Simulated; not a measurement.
**C interstitial in LaOs2**

Computed with a plane-wave PAW code (scalar-relativistic, PAW set soft_2): PBEsol, no spin polarisation, 420 eV cutoff, k-mesh 3×3×3.

The relaxed host crystal (no gap at this level of theory):

```
La Os
1.0
     0.00000    3.82997    3.82997
     3.82997    0.00000    3.82997
     3.82997    3.82997    0.00000
La Os
2 4
Cartesian
  5.7450 5.7450 5.7450
  3.8300 3.8300 3.8300
  0.9575 0.9575 0.9575
  0.9575 2.8725 2.8725
  2.8725 0.9575 2.8725
  2.8725 2.8725 0.9575
```

Supercell of 24 atoms, rows of the matrix [[-1,-1,1],[1,-1,1],[-1,1,1]] times the cell vectors; C interstitial at (0.125, 0.417, 0.708) in fractions of the cell above. Atoms are relaxed at the host's cell, from a start shaken by 0.05 Å near the defect.

Q: How does the lattice relax around the defect?

A: Nearest atoms to the added C: relaxed Os 1.94 Å, Os 1.94 Å, Os 1.94 Å, Os 2.10 Å, La 2.61 Å.

The largest move of an atom from its ideal place is 1.7 Å, so the cell rearranged and didn't merely relax.

```tsv
charge	gap of the cell on the mesh (eV)
0	0.00
```

Formation energy of the neutral defect: 0.57 eV, taking atoms from and to the elements' standard states (no corrections for gases), so it belongs to those chemical potentials alone.

Caveats: small supercell, so energies and levels can be off by tenths of an eV; one random start near the defect, so other minima are possible.

Wall times, where recorded: PBEsol single point (24 atoms), 4.3 s; PBEsol cell relaxation (6 atoms), 9.6 s; PBEsol relaxation (25 atoms), 11 min. They ran on 8 threads of Arm Neoverse V2. Launch command: `dft run input.yaml --threads 8 --pin off --max-ram 14336MiB --backend cpu --events-out ev --progress --plain --runs-dir out`. This isn't a like-for-like benchmark. The machines were shared, so the times are rough. The program was a development build.
